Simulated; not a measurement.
Input

```yaml
crystal:
  lattice:
    - [4.4024272736, 0.0, 0.0]
    - [-2.2012136368, 3.8126138573, 0.0]
    - [0.0, 0.0, 2.7664240631]
  atoms:
    - { symbol: Ru, position: [0.0, 0.0, 0.0], spin: 1.0 }
    - { symbol: Ru, position: [0.3333333333, 0.6666666667, 0.5], spin: 1.0 }
    - { symbol: Ru, position: [0.6666666667, 0.3333333333, 0.5], spin: 1.0 }
hamiltonian:
  xc: r2scan
  pseudopotentials:
    kind: paw
    paw:
      Ru: "pseudopotentials/Ru.paw"
basis:
  ecutwfc: 500
  fft_grid_basis: typed
kpoints:
  mp_grid: { grid: [10, 10, 13], shift: [0, 0, 0] }
magnetization:
  spin_polarized: true
scf:
  occupations: { method: fermi_dirac, width: 0.05 }
  lower_state_search: "off"
output:
  stress: true
  write_density: true
  write_potential: true
  elf: true
  volumetric_format: npy
```

Terminal output

```
Engine: dft, aarch64-unknown-linux-gnu
Pseudopotentials: kind: paw
Pseudopotential: Ru, paw, valence charge 16, recommended cutoff 500 eV (meta_gga) 
Functional definition: r2SCAN
  parameter k0 = 0.174
  parameter k1 = 0.065
  parameter a1 = 4.9479
  exchange = r2scan_x(k0 = k0, k1 = k1, a1 = a1)
  correlation = r2scan_c
Crystal: 3 atoms, lattice volume = 46.434 Å³
Basis set: ecut = 500 eV, 1163 PW (Γ), exchange–correlation on 144×144×96 points (64 copies of the dense FFT grid, shifted against one another)
Bands: 31, of which v1, the nominal top of the filled ones, is band 24 counted from 1 (23 counted from 0)
Symmetry: 24 space group operations
Space group: P6/mmm (ITA 191), of the structure as read, at distance tolerance 3.6e-5 Å
Magnetic group: BNS 191.233 (UNI 1463), of the structure as read, at distance tolerance 3.6e-5 Å
k-points: 98 of 1300
Non-local potential: Ru, projectors of the file, l = 0: 3, l = 1: 2, l = 2: 2, l = 3: 1
PAW form: soft (Blöchl's): semilocal exchange-correlation on the pseudo side does not see the compensation charge
PAW frozen core: Ru, regenerated for the run's functional (the file was generated under x = pbe(κ = 0.804, μ = 0.2195149727645171), c = pbe(β = 0.06672455060314922))
PAW one-centre angular grid: Ru, 590 points (default); XC on 160 Gauss nodes
Initial density: superposition of atomic densities (chi_scale 0.1, normalization cell)
Starting moments: Σ|m| = 3 μB on 3 of 3 sites
Initial wavefunctions: pseudopotential atomic-orbital guess
Functional: x = r2scan, c = r2scan; τ floored in thin density (d = 2e-4 eV/Å³)
SCF iter   1: F=-17668.581389 eV  HF=-17671.910712 eV  |F-HF|=3.33e0  |Δ(HF+E_count)|=         —  Δρ=8.34e-2 (↑8.34e-2 ↓3.49e-2)  dr2=5.48e0  dr2_τ=9.15e-2  dr2_m=5.31e-1  M=1.441 μB ∫|m|=1.454 μB  β_m=0.30  ethr=3.10e-3  ⟨swp⟩=4.9  Hψ=21713  notcnv=0
SCF iter   2: F=-17669.989129 eV  HF=-17670.914446 eV  |F-HF|=9.25e-1  |Δ(HF+E_count)|=   9.96e-1  Δρ=5.50e-2 (↑5.50e-2 ↓2.41e-2)  dr2=2.18e0  dr2_τ=2.39e-2  dr2_m=2.84e-1  M=1.386 μB ∫|m|=1.406 μB  β_m=0.30  ethr=3.10e-3  ⟨swp⟩=2.9  Hψ=12640  notcnv=0  defer=89  κ⁻¹=1.0e0(r=1)
SCF iter   3: F=-17667.731939 eV  HF=-17670.847835 eV  |F-HF|=3.12e0  |Δ(HF+E_count)|=   6.66e-2  Δρ=4.05e-2 (↑4.05e-2 ↓3.37e-2)  dr2=3.64e0  dr2_τ=5.77e-2  dr2_m=1.83e-1  M=1.232 μB ∫|m|=1.258 μB  β_m=0.30  ethr=3.10e-3  ⟨swp⟩=2.1  Hψ=11843  notcnv=0  defer=89  κ⁻¹=1.5e-1(r=2)
SCF iter   4: F=-17670.792606 eV  HF=-17670.682768 eV  |F-HF|=1.10e-1  |Δ(HF+E_count)|=   1.65e-1  Δρ=1.70e-2 (↑1.70e-2 ↓1.66e-2)  dr2=6.50e-2  dr2_τ=3.24e-2  dr2_m=9.38e-2  M=1.226 μB ∫|m|=1.255 μB  β_m=0.30  ethr=3.10e-3  ⟨swp⟩=2.0  Hψ=9453  notcnv=0  defer=67  κ⁻¹=2.0e-4(r=3)
SCF iter   5: F=-17670.790248 eV  HF=-17670.791677 eV  |F-HF|=1.43e-3  |Δ(HF+E_count)|=   1.09e-1  Δρ=1.68e-2 (↑7.59e-3 ↓1.68e-2)  dr2=5.30e-2  dr2_τ=2.15e-3  dr2_m=5.77e-2  M=1.159 μB ∫|m|=1.197 μB  β_m=0.30  ethr=1.35e-4  ⟨swp⟩=2.1  Hψ=12822  notcnv=0  defer=66  κ⁻¹=1.0e-4(r=4)
...
SCF 1 converged in 30 iterations: F = -17670.854202 eV  dr2 = 8.11e-12
this state was not tested for a lower state beside it, because the mixer in use, unlike msr1, does not test its closes by its own steps (another_mixer; see scf.mixing.algorithm and scf.lower_state_search)
SCF converged after 30 iterations
Magnetization: 0.0001 μB (24.0001 up, 23.9999 down)
Absolute magnetization: 0.0002 μB (∫|ρ↑−ρ↓|, with the PAW one-centre terms)
Spin contamination: 0.0000 ħ² per cell (⟨S²⟩ above its minimum at these occupations)
Per-site moments (μB) at R_I (Å): [(-1.7951167050920915e-5, 1.14114992602875), (6.121587905311895e-5, 1.0484688107507716), (6.121587905317447e-5, 1.0484688107507716)]
Free energy (F): -17670.854202 eV
Harris-Foulkes:  -17670.854202 eV  (|F-HF|=4.73e-10)
Internal energy: -17670.825535 eV  (E = F + TS)
E sigma→0 (E₀):  -17670.839868 eV
Entropy (-TS):   -0.028667 eV (-9.556 meV/atom)
Fermi energy:    20.003168 eV
--- Per-component energies (eV) ---
  E_band       = -358.722775
  E_kinetic    = 1530.065418
  E_local      = -4204.354428  (includes V_loc(G=0)·N_el)
  E_nonlocal   = 1029.525074
  E_hartree    = 1353.749753
  E_xc         = -547.100675
  E_vxc        = -792.323579  (∫ρ·V_xc dr)
  E_paw        = -10436.509695  (= ΣΔE_a)
  E_vpaw       = -685.048132  (= ΣTr[D̂ρ^β])
  E_aug_tail   = 0.000264  (compensation charges beyond the density's cutoff)
  E_vtau       = 55.913039  (kinetic-family band-sum trace: ∫τ·v_τ [+ j·A + Jᵃ·Aᵃ] dr)
  E_ewald      = -6395.268379
  E_core_change = -0.932867  (= ΣΔE_core)
  E_smearing   = -0.028667  (= −TS)
  E_closure    = -0.000000  (closes the sum)
  Σ components = -17670.854202   (vs F -17670.854202, Δ=0.00e0)
--- Stress (GPa, compression-positive) ---
      -28.839621      -0.000000       0.000000
       -0.000000     -28.839621       0.000000
        0.000000       0.000000     -24.674048
  P = ⅓ Tr σ = -27.4511 GPa (-274.511 kbar)
--- Band table (eV; the first three rows and the last of 196) ---
  k-point 0 ↑: bands = ["-55.2419", "-55.0469", "-55.0282", "-24.6907", "-24.6907", "-24.3447", "-24.3447", "-24.1473", "-23.9624", "-23.9234", "-23.9190", "-23.9190", "12.3317", "14.6090", "16.8468", "16.8468", "16.9332", "16.9332", "16.9895", "17.4964", "18.1083", "18.1083", "18.7605", "18.7605", "18.8474", "18.8474", "21.4424", "21.4424", "28.8755", "28.8755", "28.9002"]
  k-point 1 ↑: bands = ["-55.2387", "-55.0446", "-55.0265", "-24.6878", "-24.6878", "-24.3373", "-24.3373", "-24.1712", "-23.9862", "-23.9512", "-23.9218", "-23.9218", "12.4857", "14.7567", "16.6838", "16.6838", "16.7990", "16.7990", "17.2030", "17.6462", "17.9642", "17.9642", "18.8693", "18.8693", "19.0256", "19.0256", "21.3735", "21.3735", "29.0225", "29.0225", "29.0469"]
  k-point 2 ↑: bands = ["-55.2298", "-55.0380", "-55.0216", "-24.6796", "-24.6796", "-24.3159", "-24.3159", "-24.2369", "-24.0520", "-24.0278", "-23.9304", "-23.9304", "12.9233", "15.1685", "16.2504", "16.2504", "16.4649", "16.4649", "17.8237", "17.8565", "17.8565", "18.0979", "18.8759", "18.8759", "19.4595", "19.4595", "21.2266", "21.2266", "29.3457", "29.3457", "29.4629"]
  k-point 97 ↓: bands = ["-55.1076", "-55.0848", "-54.9990", "-24.7966", "-24.5266", "-24.4873", "-24.3747", "-24.3345", "-24.2555", "-24.1323", "-24.1147", "-23.9265", "14.3761", "15.4064", "15.8519", "16.0359", "16.2330", "16.4749", "17.0033", "17.6238", "18.1045", "18.3727", "19.4311", "20.9074", "21.3300", "21.5070", "21.7441", "22.7592", "24.8016", "25.9427", "28.5258"]
```

Command:

```sh
dft run input.yaml --threads 2 --pin off --max-ram 6144MiB --backend cpu --events-out ev --progress --plain --runs-dir out
```

On 2 threads of Arm Neoverse V2 (shared host) this took about 74 s of wall time and 150 s of CPU time, with 0.63 GiB at the peak.
